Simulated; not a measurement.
# CrNiP (element-swapped structure): how the settings move a single-point run

How sensitive is a single-point run of CrNiP (element-swapped structure) to its settings? A reference run comes first, then four runs with altered input.

Computed with an electronic-structure code (reference: DFT r2SCAN, plane waves, PAW, scalar-relativistic, no spin polarisation, unless a step's input says otherwise).

### 1 The system as given

Symmetry: P-62m, No. 189, hexagonal system. Conventional cell: a = 6.020 Å, b = 6.020 Å, c = 3.605 Å, α = 90.00°, β = 90.00°, γ = 120.00°. Around Ni (site symmetry m2m) lie 4 P at 2.29 to 2.35 Å and 2 Ni at 2.62 Å. Cr (site symmetry m2m) has 5 P at 2.54 to 2.57 Å and 6 Ni at 2.64 to 2.87 Å as nearest neighbours. P (site symmetry -62m) has 6 Ni at 2.35 Å and 3 Cr at 2.57 Å as nearest neighbours. P (site symmetry -6) is surrounded by 3 Ni at 2.29 Å and 6 Cr at 2.54 Å.

As a file:

```cif
data_structure
_symmetry_space_group_name_H-M 'P 1'
_symmetry_Int_Tables_number 1
_cell_length_a 6.0202
_cell_length_b 6.0202
_cell_length_c 3.6050
_cell_angle_alpha 90.000
_cell_angle_beta 90.000
_cell_angle_gamma 120.000
_cell_volume 113.15
loop_
_atom_site_label
_atom_site_type_symbol
_atom_site_fract_x
_atom_site_fract_y
_atom_site_fract_z
_atom_site_occupancy
Ni1 Ni 0.25150 0.00000 0.00000 1
Ni2 Ni 0.74850 0.74850 0.00000 1
Ni3 Ni 0.00000 0.25150 0.00000 1
Cr1 Cr 0.57290 0.00000 0.50000 1
Cr2 Cr 0.42710 0.42710 0.50000 1
Cr3 Cr 0.00000 0.57290 0.50000 1
P1 P 0.00000 0.00000 0.50000 1
P2 P 0.33330 0.66670 0.00000 1
P3 P 0.66670 0.33330 0.00000 1
```

### 2 The reference run

Input file input.yaml:

```yaml
crystal:
  lattice:
    - [6.02023, 0.0, 0.0]
    - [-3.010115, 5.213675, 0.0]
    - [0.0, 0.0, 3.605034]
  atoms:
    - { symbol: Ni, position: [0.2515, 0.0, 0.0] }
    - { symbol: Ni, position: [0.7485, 0.7485, 0.0] }
    - { symbol: Ni, position: [0.0, 0.2515, 0.0] }
    - { symbol: Cr, position: [0.5729, 0.0, 0.5] }
    - { symbol: Cr, position: [0.4271, 0.4271, 0.5] }
    - { symbol: Cr, position: [0.0, 0.5729, 0.5] }
    - { symbol: P, position: [0.0, 0.0, 0.5] }
    - { symbol: P, position: [0.3333, 0.6667, 0.0] }
    - { symbol: P, position: [0.6667, 0.3333, 0.0] }
  symmetry: { tolerance: 0.0003 }
kpoints:
  mp_grid: { grid: [4, 4, 5], shift: [0, 0, 0] }
magnetization:
  spin_polarized: false
scf:
  occupations: { method: fermi_dirac }
hamiltonian:
  pseudopotentials: { kind: paw }
  xc: r2scan
basis:
  ecutwfc: 500
output:
  forces: true
  stress: true
  eigenvalues: true
```

Launch:

```
$ dft run input.yaml --threads 1 --pin off --max-ram 2560MiB --backend cpu --events-out ev --progress --plain --runs-dir out
```

Standard output, cut to the lines that bear on the results:

```text
Warning: the atoms were moved onto the symmetric positions of the space group found under crystal.symmetry.tolerance 3.0e-4 (fractional; no operation is sought that the atoms, as they stand in a round, miss by more than twice it, and no atom is moved by as much as it), and the run uses [...]
Warning: RAYON_NUM_THREADS=1 ignored (pool sized by the plan → 1); use --threads N
[...]
Pseudopotentials: kind: paw
Pseudopotential: Ni, paw, valence charge 18, recommended cutoff 500 eV (meta_gga), Ni.paw
Pseudopotential: Cr, paw, valence charge 14, recommended cutoff 500 eV (meta_gga), Cr.paw
Pseudopotential: P, paw, valence charge 5, recommended cutoff 500 eV (meta_gga), P.paw
Functional definition: r2SCAN
[...]
Crystal: 9 atoms, lattice volume = 113.153 Å³
Basis set: ecut = 500 eV, 2833 PW (Γ), exchange–correlation on 180×180×108 points (64 copies of the dense FFT grid, shifted against one another)
Bands: 67, of which v1, the nominal top of the filled ones, is band 56 counted from 1 (55 counted from 0)
Symmetry: 12 space group operations
Space group: P-62m (ITA 189), of the structure as read, at distance tolerance 1.5e-3 Å
k-points: 12 of 80 (time reversal used)
[...]
SCF iter   1: F=—  HF=-29963.728402 eV  |F-HF|=—  |Δ(HF+E_count)|=         —  Δρ=5.88e-2  dr2=4.04e0  dr2_τ=2.60e-1  ethr=1.77e-3  ⟨swp⟩=5.8  Hψ=2936  notcnv=0
[...]
SCF iter  12: F=-29963.724789 eV  HF=-29963.724789 eV  |F-HF|=4.77e-8  |Δ(HF+E_count)|=  1.09e-10  Δρ=8.69e-6  dr2=5.38e-8  dr2_τ=6.52e-10  ethr=9.01e-11  ⟨swp⟩=4.6  Hψ=3056  notcnv=0
[...]
SCF converged after 12 iterations
Free energy (F): -29963.724789 eV
[...]
E sigma→0 (E₀):  -29963.555334 eV
Entropy (-TS):   -0.338909 eV (-37.657 meV/atom)
Fermi energy:    15.577892 eV
[...]
--- Forces (eV/Å), atoms counted from 1 ---
  atom   1  Ni     0.07357265     0.00000000     0.00000000
  atom   2  Ni    -0.03678632    -0.06371578     0.00000000
  atom   3  Ni    -0.03678632     0.06371578     0.00000000
  atom   4  Cr     0.90343125     0.00000000     0.00000000
  atom   5  Cr    -0.45171562    -0.78239441     0.00000000
  atom   6  Cr    -0.45171562     0.78239441     0.00000000
  atom   7  P      0.00000000     0.00000000     0.00000000
  atom   8  P      0.00000000     0.00000000     0.00000000
[...]
--- Stress (GPa, compression-positive) ---
      -27.303338       0.000000       0.000000
        0.000000     -27.303338       0.000000
        0.000000       0.000000     -21.089836
  P = ⅓ Tr σ = -25.2322 GPa (-252.322 kbar)
--- Band table (eV; the first three rows and the last of 12) ---
[...]
```

Wall time 28 s (1 thread of Arm Neoverse V1, shared host); peak memory 0.59 GiB.

### 3 Variant: occupations.method methfessel_paxton, occupations.width 0.025, dr2_threshold 1.0e-09

Changes to input.yaml since step 2:

```diff
@@ -21,3 +21,4 @@
 scf:
-  occupations: { method: fermi_dirac }
+  occupations: { method: methfessel_paxton, width: 0.025 }
+  convergence: { dr2_threshold: 1.0e-09 }
 hamiltonian:
```

Launch:

```
$ dft run input.yaml --threads 1 --pin off --max-ram 2560MiB --backend cpu --events-out ev --progress --plain --runs-dir out
```

Standard output, cut to the lines that bear on the results:

```text
Warning: the atoms were moved onto the symmetric positions of the space group found under crystal.symmetry.tolerance 3.0e-4 (fractional; no operation is sought that the atoms, as they stand in a round, miss by more than twice it, and no atom is moved by as much as it), and the run uses [...]
Warning: output.stress: scf.convergence.dr2_threshold = 1e-9 eV is looser than the 9e-10 eV advised for a printed stress (1e-10 eV for each atom of the cell: 9). What an SCF threshold leaves in a stress goes as its square root, and in the free energy as the threshold itself, and one [...]
Warning: RAYON_NUM_THREADS=1 ignored (pool sized by the plan → 1); use --threads N
[...]
[... 5 set-up lines as earlier in the session ...]
[...]
Crystal: 9 atoms, lattice volume = 113.153 Å³
[...]
SCF converged after 15 iterations
Stability not checked: this state was not tested for a lower state beside it, because cold or Methfessel-Paxton smearing, or corrected tetrahedra, fill the levels in a way that the test cannot read (fill_not_monotonic; see scf.lower_state_search)
Free energy (F): -29963.552799 eV
[...]
E sigma→0 (E₀):  -29963.552845 eV
Entropy (-TS):   0.000183 eV (0.020 meV/atom)
Fermi energy:    15.582467 eV
[...]
--- Forces (eV/Å), atoms counted from 1 ---
  atom   1  Ni     0.02467292     0.00000000     0.00000000
  atom   2  Ni    -0.01233646    -0.02136737     0.00000000
  atom   3  Ni    -0.01233646     0.02136737     0.00000000
  atom   4  Cr     0.87482743     0.00000000     0.00000000
  atom   5  Cr    -0.43741371    -0.75762277     0.00000000
  atom   6  Cr    -0.43741371     0.75762277     0.00000000
  atom   7  P      0.00000000    -0.00000000     0.00000000
  atom   8  P      0.00000000     0.00000000     0.00000000
[...]
--- Stress (GPa, compression-positive) ---
      -27.900782       0.000000       0.000000
        0.000000     -27.900782       0.000000
        0.000000       0.000000     -20.851843
  P = ⅓ Tr σ = -25.5511 GPa (-255.511 kbar)
--- Band table (eV; the first three rows and the last of 12) ---
[...]
```

It took 35 s on 1 thread of Arm Neoverse V1, shared host; peak memory 0.58 GiB.

Changing the smearing and convergence setting moves the energy by +0.3 meV/atom (σ→0 values), and the pressure goes from -25.2 to -25.6 GPa and the largest force goes from 0.90 to 0.87 eV/Å. Cost: 15 SCF cycles against 12.

### 4 Changed: occupations.method gaussian, occupations.width 0.001

Changes to input.yaml since step 2:

```diff
@@ -21,3 +21,3 @@
 scf:
-  occupations: { method: fermi_dirac }
+  occupations: { method: gaussian, width: 0.001 }
 hamiltonian:
```

Launch:

```
$ dft run input.yaml --threads 1 --pin off --max-ram 2560MiB --backend cpu --events-out ev --progress --plain --runs-dir out
```

Standard output, cut to the lines that bear on the results:

```text
Warning: the atoms were moved onto the symmetric positions of the space group found under crystal.symmetry.tolerance 3.0e-4 (fractional; no operation is sought that the atoms, as they stand in a round, miss by more than twice it, and no atom is moved by as much as it), and the run uses [...]
Warning: RAYON_NUM_THREADS=1 ignored (pool sized by the plan → 1); use --threads N
[...]
[... 5 set-up lines as earlier in the session ...]
[...]
Crystal: 9 atoms, lattice volume = 113.153 Å³
Basis set: ecut = 500 eV, 2833 PW (Γ), exchange–correlation on 180×180×108 points (64 copies of the dense FFT grid, shifted against one another)
Bands: 67, of which v1, the nominal top of the filled ones, is band 56 counted from 1 (55 counted from 0)
[... 1 set-up line as earlier in the session ...]
[...]
SCF iter  12: F=-29963.552580 eV  HF=-29963.552580 eV  |F-HF|=5.40e-9  |Δ(HF+E_count)|=   5.90e-8  Δρ=6.55e-6  dr2=4.33e-8  dr2_τ=1.36e-9  ethr=9.01e-11  ⟨swp⟩=9.4  Hψ=3192  notcnv=0
[...]
SCF converged after 12 iterations
Free energy (F): -29963.552580 eV
[...]
E sigma→0 (E₀):  -29963.552554 eV
Entropy (-TS):   -0.000053 eV (-0.006 meV/atom)
Fermi energy:    15.592125 eV
[...]
--- Forces (eV/Å), atoms counted from 1 ---
  atom   1  Ni     0.02560564    -0.00000000     0.00000000
  atom   2  Ni    -0.01280282    -0.02217513     0.00000000
  atom   3  Ni    -0.01280282     0.02217513     0.00000000
  atom   4  Cr     0.87465405     0.00000000     0.00000000
  atom   5  Cr    -0.43732702    -0.75747263     0.00000000
  atom   6  Cr    -0.43732702     0.75747263     0.00000000
  atom   7  P      0.00000000     0.00000000     0.00000000
  atom   8  P      0.00000000     0.00000000     0.00000000
[...]
--- Stress (GPa, compression-positive) ---
      -27.898085       0.000000       0.000000
        0.000000     -27.898085       0.000000
        0.000000       0.000000     -20.854917
  P = ⅓ Tr σ = -25.5504 GPa (-255.504 kbar)
--- Band table (eV; the first three rows and the last of 12) ---
[...]
```

Run time: 32 s. Hardware: 1 thread of Arm Neoverse V1, shared host; peak memory 0.59 GiB.

Changing the smearing moves the energy by +0.3 meV/atom (σ→0 values), and the pressure goes from -25.2 to -25.6 GPa and the largest force goes from 0.90 to 0.87 eV/Å.

### 5 A run with other settings

Changes to input.yaml since step 2:

```diff
@@ -31 +31,2 @@
   eigenvalues: true
+total_charge: -1
```

Launch:

```
$ dft run input.yaml --threads 1 --pin off --max-ram 2560MiB --backend cpu --events-out ev --progress --plain --runs-dir out
```

Standard output, cut to the lines that bear on the results:

```text
Warning: the atoms were moved onto the symmetric positions of the space group found under crystal.symmetry.tolerance 3.0e-4 (fractional; no operation is sought that the atoms, as they stand in a round, miss by more than twice it, and no atom is moved by as much as it), and the run uses [...]
Warning: RAYON_NUM_THREADS=1 ignored (pool sized by the plan → 1); use --threads N
[...]
[... 5 set-up lines as earlier in the session ...]
[...]
Crystal: 9 atoms, lattice volume = 113.153 Å³
Basis set: ecut = 500 eV, 2833 PW (Γ), exchange–correlation on 180×180×108 points (64 copies of the dense FFT grid, shifted against one another)
Bands: 68, of which v1, the nominal top of the filled ones, is band 56 counted from 1 (55 counted from 0)
[... 1 set-up line as earlier in the session ...]
[...]
SCF iter  12: F=-29948.015092 eV  HF=-29948.015092 eV  |F-HF|=3.59e-8  |Δ(HF+E_count)|=   1.46e-7  Δρ=8.78e-6  dr2=7.12e-8  dr2_τ=3.56e-9  ethr=8.93e-11  ⟨swp⟩=3.8  Hψ=3325  notcnv=0
[...]
SCF converged after 12 iterations
Free energy (F): -29948.015092 eV
[...]
E sigma→0 (E₀):  -29947.863335 eV
Entropy (-TS):   -0.303516 eV (-33.724 meV/atom)
Fermi energy:    15.843511 eV
[...]
--- Forces (eV/Å), atoms counted from 1 ---
  atom   1  Ni     0.08335840    -0.00000000     0.00000000
  atom   2  Ni    -0.04167920    -0.07219049     0.00000000
  atom   3  Ni    -0.04167920     0.07219049     0.00000000
  atom   4  Cr     0.93506467     0.00000000     0.00000000
  atom   5  Cr    -0.46753233    -0.80978976     0.00000000
  atom   6  Cr    -0.46753233     0.80978976     0.00000000
  atom   7  P      0.00000000    -0.00000000     0.00000000
  atom   8  P      0.00000000     0.00000000     0.00000000
[...]
--- Stress (GPa, compression-positive) ---
      -32.897560       0.000000       0.000000
        0.000000     -32.897560       0.000000
        0.000000       0.000000     -26.738880
  P = ⅓ Tr σ = -30.8447 GPa (-308.447 kbar)
--- Band table (eV; the first three rows and the last of 12) ---
[...]
```

It took 35 s on 1 thread of Arm Neoverse V1, shared host; peak memory 0.6 GiB.

### 6 A look at that input

The program finished normally, with warnings (structure snapped to symmetry). Its log warns: «the atoms were moved onto the symmetric positions of the space group found under crystal.symmetry.tolerance 3.0e-4 (fractional; no operation is sought that the atoms ...»

In the input, total_charge is -1. The net charge is not the one intended, so the run treats another number of electrons.

The way back: delete total_charge (the default then holds).

A change of charge puts the total energy on another scale; the pressure goes from -25.2 to -30.8 GPa and the largest force goes from 0.90 to 0.94 eV/Å. A charged periodic cell is neutralised by a uniform background, so its energy and pressure also depend on the cell's size.

### 7 A further run, with the input changed

Changes to input.yaml since step 2:

```diff
@@ -21,3 +21,4 @@
 scf:
-  occupations: { method: fermi_dirac }
+  occupations: { method: gaussian, width: 5.0 }
+  max_iter: 60
 hamiltonian:
```

Launch:

```
$ dft run input.yaml --threads 1 --pin off --max-ram 2560MiB --backend cpu --events-out ev --progress --plain --runs-dir out
```

Standard output, cut to the lines that bear on the results:

```text
Warning: the atoms were moved onto the symmetric positions of the space group found under crystal.symmetry.tolerance 3.0e-4 (fractional; no operation is sought that the atoms, as they stand in a round, miss by more than twice it, and no atom is moved by as much as it), and the run uses [...]
Warning: RAYON_NUM_THREADS=1 ignored (pool sized by the plan → 1); use --threads N
band count auto-derived: 110 (N_el = 111.0; filled up to band 56; 67 by the electrons, moments and atoms)
[...]
[... 5 set-up lines as earlier in the session ...]
[...]
Crystal: 9 atoms, lattice volume = 113.153 Å³
Basis set: ecut = 500 eV, 2833 PW (Γ), exchange–correlation on 180×180×108 points (64 copies of the dense FFT grid, shifted against one another)
[...]
SCF iter  11: F=-30008.852919 eV  HF=-30008.852919 eV  |F-HF|=3.08e-8  |Δ(HF+E_count)|=   1.41e-7  Δρ=8.24e-6  dr2=5.28e-8  dr2_τ=9.74e-10  ethr=9.01e-11  ⟨swp⟩=9.4  Hψ=6096  notcnv=0
[...]
SCF converged after 11 iterations
Free energy (F): -30008.852919 eV
[...]
E sigma→0 (E₀):  -29969.774916 eV
Entropy (-TS):   -78.156007 eV (-8684.001 meV/atom)
Fermi energy:    16.362785 eV
[...]
--- Forces (eV/Å), atoms counted from 1 ---
  atom   1  Ni    -0.33054675     0.00000000     0.00000000
  atom   2  Ni     0.16527337     0.28626188     0.00000000
  atom   3  Ni     0.16527337    -0.28626188     0.00000000
  atom   4  Cr     0.51428902     0.00000000     0.00000000
  atom   5  Cr    -0.25714451    -0.44538736     0.00000000
  atom   6  Cr    -0.25714451     0.44538736     0.00000000
  atom   7  P     -0.00000000     0.00000000     0.00000000
  atom   8  P     -0.00000000     0.00000000     0.00000000
[...]
--- Stress (GPa, compression-positive) ---
       32.762762       0.000000       0.000000
        0.000000      32.762762       0.000000
        0.000000       0.000000      32.741004
  P = ⅓ Tr σ = 32.7555 GPa (327.555 kbar)
--- Band table (eV; the first three rows and the last of 12) ---
[...]
```

Run time: 56 s. Hardware: 1 thread of Arm Neoverse V1, shared host; peak memory 0.62 GiB.

### 8 A look at that input

The program finished normally, with warnings (structure snapped to symmetry). It gives a pressure of 33 GPa, far from the sound run.

Look at the input: scf.occupations.method is gaussian; scf.occupations.width is 5.0. The width is far wider than usual, so occupations near the Fermi level are blurred and the entropy term grows.

The way back: delete scf.occupations.width (the default then holds) and set scf.occupations.method to fermi_dirac.

Changing the smearing moves the energy by -691.1 meV/atom (σ→0 values), and the pressure goes from -25.2 to 32.8 GPa and the largest force goes from 0.90 to 0.51 eV/Å. Cost: 11 SCF cycles against 12, 56 s against 28 s.

### 9 Side by side

| run | ending | energy change | pressure (GPa) | gap (eV) | force (eV/Å) | cycles | time |
| --- | --- | --- | --- | --- | --- | --- | --- |
| reference | converged | 0 | -25.2 | 0.00 | 0.90 | 12 | 28 s |
| 1: occupations.method methfessel_paxton, occupations.width 0.025, dr2_threshold 1.0e-09 | converged | +0.3 meV/atom (σ→0) | -25.6 | 0.00 | 0.87 | 15 | 35 s |
| 2: occupations.method gaussian, occupations.width 0.001 | converged | +0.3 meV/atom (σ→0) | -25.6 | 0.00 | 0.87 | 12 | 32 s |
| 3: total_charge -1 | converged | not comparable | -30.8 | 0.00 | 0.94 | 12 | 35 s |
| 4: occupations.method gaussian, occupations.width 5.0 | converged | -691.1 meV/atom (σ→0) | 32.8 | 0.00 | 0.51 | 11 | 56 s |

Residual by cycle in the longest SCF loop of each run; runs are numbered as in the table. The quantity is the density residual dr2, in eV.

| cycle | reference | run 1 | run 2 | run 3 | run 4 |
| --- | --- | --- | --- | --- | --- |
| 1 | 4.04 | 4.31 | 4.29 | 32.8 | 36.8 |
| 2 | 44.6 | 58.4 | 58.2 | 86.2 | 77.8 |
| 4 | 0.2 | 0.017 | 0.018 | 0.148 | 0.159 |
| 5 | 0.429 | 0.615 | 0.627 | 0.715 | 0.0107 |
| 6 | 0.0254 | 0.0042 | 0.00861 | 0.334 | 0.0384 |
| 7 | 0.00123 | 0.00178 | 0.00345 | 0.137 | 0.00205 |
| 9 | 1.5e-5 | 1.5e-4 | 0.00158 | 0.00278 | 2.9e-6 |
| 10 | 2.1e-6 | 2.9e-6 | 7.3e-6 | 1.5e-5 | 3.2e-7 |
| 11 | 2.3e-7 | 1.3e-6 | 4.5e-7 | 2.1e-6 | 5.3e-8 |
| 12 | 5.4e-8 | 1.6e-8 | 4.3e-8 | 7.1e-8 | - |
| 14 | - | 2.2e-9 | - | - | - |
| 15 | - | 3.1e-10 | - | - | - |

**Reading.** Of the converged runs whose energies compare with the reference's, «occupations.method gaussian, occupations.width 5.0» moves the energy most (-691.1 meV/atom). The structure is not at rest: the sound run finds -25 GPa, so these are no properties of the relaxed crystal. The reference has no spin polarisation; with Cr and Ni present, a magnetic state may lie lower.

Caveats on the reference run: its mesh is coarse for a cell with so small a gap or none; the structure is made up and not relaxed.
